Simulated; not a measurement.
Method: DFT PBE, scalar-relativistic, plane waves, PAW. Settings of the last relaxation (8-atom cell): 420 eV, 6×6×6 k points, Gaussian smearing of 0.02 eV, no spin polarisation.

Formation energies are uncorrected and count from the elements' standard states at the same level.

Problem. Give a relaxed trial structure of a cubic semiconductor that holds Zn and 2 more elements, with a gap near 1.6 eV, a formation energy near −0.43 eV/atom and a density near 5.37 g/cm³, in a cell of 8 atoms. Its symmetry should be P-43m (No. 215).

Solution. BeZn₃Te₄, space group P-43m (No. 215). Around Be lie 4 Te at 2.49 Å; around Zn lie 4 Te at 2.66 Å; around Te lie 1 Be at 2.49 Å and 3 Zn at 2.66 Å.

```xyz
8
Lattice="6.0483 0.0000 0.0000 0.0000 6.0483 0.0000 0.0000 0.0000 6.0483" Properties=species:S:1:pos:R:3 pbc="T T T"
Be    3.0241    3.0241    3.0241
Zn    0.0000    0.0000    3.0241
Zn    0.0000    3.0241    0.0000
Zn    3.0241    0.0000    0.0000
Te    1.5865    1.5865    1.5865
Te    1.5865    4.4618    4.4618
Te    4.4618    1.5865    4.4618
Te    4.4618    4.4618    1.5865
```

The volume per atom is 27.66 Å³, the density is 5.37 g/cm³ and the formation energy is −0.427 eV/atom. The gap on the 6×6×6 mesh of the 8-atom cell is 1.62 eV.

The cell was found from a structure generator's guess, not taken from experiment. The answer needn't be unique; the calculation gave this one.

Spin–orbit coupling, which can matter for Te, is left out. Kohn–Sham gaps at this level usually fall short of measured ones. The missing spin–orbit coupling can work the other way here. The reference form of Te is held partly by dispersion forces, which this level lacks. A later test with randomly moved atoms came back to the same energy, though modes that don't fit the test's cell weren't probed.

Wall-clock times with 8 atoms in the input, where recorded: PBE single point, 2.9 s; PBE cell relaxation, 15 s. They ran on 4 threads of Intel Xeon 6975P-C (Granite Rapids). Launch command: `dft run input.yaml --threads 4 --pin off --max-ram 8192MiB --backend cpu --events-out ev --progress --plain --runs-dir out`. Each time covers all that its run computed. The hosts were shared, so the times are rough. The program was a development build.
